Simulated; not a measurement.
## Structures of NaYO: which is lowest?

Plane-wave DFT with scalar-relativistic PAW potentials, cutoff 420 eV, Γ-centred meshes chosen by cell and gap, Gaussian smearing with energies taken to zero width. Every cell was relaxed (cell and atoms) in a run of its own, within the symmetry of its start. Functional: PBE.

Relaxed structures (starts from databases or built by putting these elements on another compound's sites):
A. Pmmn, 6 atoms in the computed cell, a = 4.094 Å, b = 4.114 Å, c = 8.625 Å; sites (symmetry × multiplicity) Na mm2 × 2, Y mm2 × 2, O mm2 × 2; start: built
B. P6_3/mmc, 6 atoms in the computed cell, a = 3.748 Å, c = 13.763 Å; sites (symmetry × multiplicity) Na -3m. × 2, Y -6m2 × 2, O -6m2 × 2; start: built

Rank them by energy. Could pressure change the order?

| structure | group | E − E(lowest) (meV/atom) | V (Å³/atom) | gap on mesh (eV) |
| --- | --- | --- | --- | --- |
| B | P6_3/mmc | 0.0 | 27.91 | 0.00 |
| A | Pmmn | 207 | 24.21 | 0.00 |

B is lowest, 207 meV/atom under A. A is denser by 3.70 Å³/atom, so pressure favours it: ΔE/ΔV, with ΔE in eV and 1 eV/Å³ = 160.2 GPa, gives about 9 GPa for equal enthalpy if both cells were rigid, a rough figure since the two compress differently. Other structures may lie lower than all of these, and vibrations aren't counted.

Timing: of two timed runs behind this (PBE cell relaxation; inputs of 6 atoms), the shorter needed 1.9 min of wall time and the longer 5.3 min, on one thread of Intel Xeon at 2.7 GHz. Launch command: `dft run input.yaml --threads 1 --pin off --max-ram 2560MiB --backend cpu --events-out ev --progress --plain --runs-dir out`. The hosts were shared, and the program was a development build.
